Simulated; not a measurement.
A strain series on CuCl (rocksalt): uniaxial along [111], other directions held

CuCl built on the rocksalt prototype, relaxed with r2SCAN in a PAW code, then strained (uniaxial along [111], other directions held; changes of length per length, axes as in the cell below) with the atoms relaxed again within the symmetry that is left. The symmetry is Fm-3m (No. 225, cubic); a = 5.082 Å in the conventional setting, 16.40 Å³ an atom. Cu is surrounded by 6 Cl at 2.54 Å; Cl is surrounded by 6 Cu at 2.54 Å. Simulation only: spin-unpolarised, and no claim that this is the phase found in nature.

```yaml
crystal:
  lattice:
    - [0.00000, 2.54077, 2.54077]
    - [2.54077, 0.00000, 2.54077]
    - [2.54077, 2.54077, 0.00000]
  atoms:
    - { symbol: Cu, position: [0.00000, 0.00000, 0.00000] }
    - { symbol: Cl, position: [0.50000, 0.50000, 0.50000] }
```

Gaps are the least over each mesh (PBE 8×8×8, r2SCAN 8×8×8, HSE06 6×6×6 when unstrained) and the special points, which keep their unstrained names; stress is the change from the unstrained cell, compression positive.

```tsv
strain (%)	gap, PBE (eV)	gap, r2SCAN (eV)	gap, HSE06 (eV)	edges, HSE06	stress along the strain, r2SCAN (GPa)	energy rise, r2SCAN (meV/atom)
-1.56	0.406	0.961	2.359	L → Γ	+1.36	1.0
0.0	0.365	0.915	2.323	L → Γ	0.00	0.0
+2.15	0.281	0.821	2.243	L → Γ	-1.74	2.0
```

Task: Estimate the row for a strain of +5.25 %.

Result:
```tsv
strain (%)	gap, PBE (eV)	gap, r2SCAN (eV)	gap, HSE06 (eV)	edges, HSE06	stress along the strain, r2SCAN (GPa)	energy rise, r2SCAN (meV/atom)
+5.25	0.172	0.697	2.134	L → Γ	-4.01	11.2
```

Between zero and the nearest strains the slope of the HSE06 gap against strain is -0.023 eV per percent for negative and -0.038 for positive strain.

The meshes of the hybrids are coarse, so their gaps aren't converged to the digits shown.

Wall-clock times with 2 atoms in the input: PBE single point (4 runs), 0.62 to 2.3 s each; r2SCAN single point (4 runs), 1.6 to 4.4 s each; HSE06 single point (4 runs), 25 to 67 s each. They ran on 2 to 4 threads of Arm Neoverse N1 or Arm Neoverse V2 (where recorded). Launch command of the longest: `dft run input.yaml --threads 4 --pin off --max-ram 3686MiB --backend cpu --events-out ev --progress --plain --runs-dir out`. Each time covers all that its run computed. Some hosts were shared, and the program was a development build.
